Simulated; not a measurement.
# ZrS2: the cost of one run

Program: an electronic-structure code. Level of theory: DFT PBE+D3(BJ), scalar-relativistic, plane waves, PAW. These are calculated values, not measurements.

17 further runs of the same task are left out: 17 set aside as unsound or not needed.

**1. The system as given**

It takes space group P-3m1 (No. 164, trigonal). The conventional cell has a = 3.528 Å, b = 3.528 Å, c = 32.000 Å, α = 90.00°, β = 90.00°, γ = 120.00°. Zr (site symmetry -3m) is surrounded by 6 S at 2.56 Å. Around S (site symmetry 3m) lie 3 Zr at 2.56 Å.

Coordinates:

```xyz
3
Lattice="3.5280 0.0000 0.0000 -1.7640 3.0553 0.0000 0.0000 0.0000 32.0000" Properties=species:S:1:pos:R:3 pbc="T T T"
Zr    0.0000    0.0000   16.0000
S     0.0000    2.0369   17.5535
S     1.7640    1.0184   14.4465
```

This is the geometry of the first run shown, built on a cell relaxed beforehand with the same method.

**2. What is varied**

Atoms count from 1 in the order of the input.

The lattice constant and the thickness of a sheet are varied, nothing relaxed.

First coordinate, lattice constant a of the sheet (both vectors scaled alike): 7 values from 3.467 to 3.832 Å. Second coordinate, thickness: height of S2 above S3, all heights scaled alike: 7 values from 2.728 to 3.107 Å.

Nothing else is relaxed. Points are written as (first, second).

**3. The run at (3.528 Å, 3.107 Å)**

Along c the cell is not periodic, so the sheet has no images above or below.

File input.yaml:

```yaml
crystal:
  lattice:
    - [3.528, 0.0, 0.0]
    - [-1.764, 3.0553376246, 0.0]
    - [0.0, 0.0, 32.0]
  atoms:
    - { symbol: Zr, position: [0.0, 0.0, 0.5] }
    - { symbol: S, position: [0.3333333333, 0.6666666667, 0.548546875] }
    - { symbol: S, position: [0.6666666667, 0.3333333333, 0.451453125] }
  periodic: [true, true, false]
basis:
  ecutwfc: 420
kpoints:
  mp_grid: { grid: [9, 9, 1] }
hamiltonian:
  xc: pbe
  pseudopotentials: { kind: paw, paw: { folder: soft_1 } }
  dispersion: d3bj
scf:
  occupations: { method: gaussian, width: 0.02 }
output:
  forces: true
  stress: true
  eigenvalues: true
```

Started as:

```bash
> dft run input.yaml --threads 1 --pin off --max-ram 3072MiB --backend cpu --events-out ev --progress --plain --runs-dir out
```

Q: Estimate wall time and peak memory on 1 thread of Intel Xeon Platinum 8259CL at 2.50GHz (Skylake/Cascade Lake), shared host.

About 6.4 s, with a peak of 0.5 GiB.
